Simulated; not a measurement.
**CuCl (Cmme)**

Theory: DFT PBE, scalar-relativistic, plane waves, PAW.

Plane waves to 420 eV, a k mesh through Γ of 8×8×4 on the computed 4-atom cell and Gaussian smearing (0.02 eV); no spin polarisation.

The structure is relaxed at this level of theory with its symmetry kept, and needn't be the ground state of this composition.

```cif
data_structure
_symmetry_space_group_name_H-M 'Cmme'
_symmetry_Int_Tables_number 67
_cell_length_a 5.5285
_cell_length_b 5.8865
_cell_length_c 6.6061
_cell_angle_alpha 90.000
_cell_angle_beta 90.000
_cell_angle_gamma 90.000
_cell_volume 214.98
loop_
_atom_site_label
_atom_site_type_symbol
_atom_site_symmetry_multiplicity
_atom_site_Wyckoff_symbol
_atom_site_fract_x
_atom_site_fract_y
_atom_site_fract_z
_atom_site_occupancy
Cu1 Cu 4 f 0.25000 0.25000 0.50000 1
Cl1 Cl 4 g 0.50000 0.75000 0.74907 1
```

- Space group: Cmme (No. 67)
- Volume per atom: 26.87 Å³
- Formation energy from the elements' standard states (uncorrected): -0.453 eV/atom
- Kohn–Sham band gap: 2.32 eV, indirect from Z to Γ
- Orbital (Löwdin) character of the top 1 eV of the valence band: Cu 3d 75 %, Cl 3p 20 %
- Orbital (Löwdin) character of the lowest 1 eV of the conduction band: Cu 4s 37 %, Cl 3p 23 %, Cu 3d 11 %, unprojected 24 %
- Electron masses at the edge by direction of the standard setting (m_e; one valley, along these axes only; no spin-orbit coupling): x: 0.76; y: 1.2; z: 0.60
- Hole masses at the edge by direction of the standard setting (m_e; one valley, along these axes only; no spin-orbit coupling): x: 0.62; y: 1.4; z: 7.1
- Electronic dielectric constant xx, yy, zz (independent particles): 4.4, 3.9, 3.7
- Bader charge by site (e): Cu (2 in the cell) 0.48, Cl (2 in the cell) -0.48

The cell holds layers, chains or molecules and no dispersion correction was added, so their binding is poorly described.

The cell was found from a structure generator's guess, not taken from experiment. Kohn–Sham gaps at this level usually fall short of measured ones. Löwdin shares on free-atom orbitals overweight diffuse shells in the empty bands.

Run times: 3 of the runs behind this (inputs of 4 atoms) took 30 s to 3.9 min of wall time each, on one thread of Arm Neoverse V1. Of these: PBE cell relaxation, 30 s; PBE single point, 90 s. Launch command: `dft run input.yaml --threads 1 --pin off --max-ram 3072MiB --backend cpu --events-out ev --progress --plain --runs-dir out`. Each time covers all that its run computed. The hosts were shared, so the times are rough. The program was a development build.
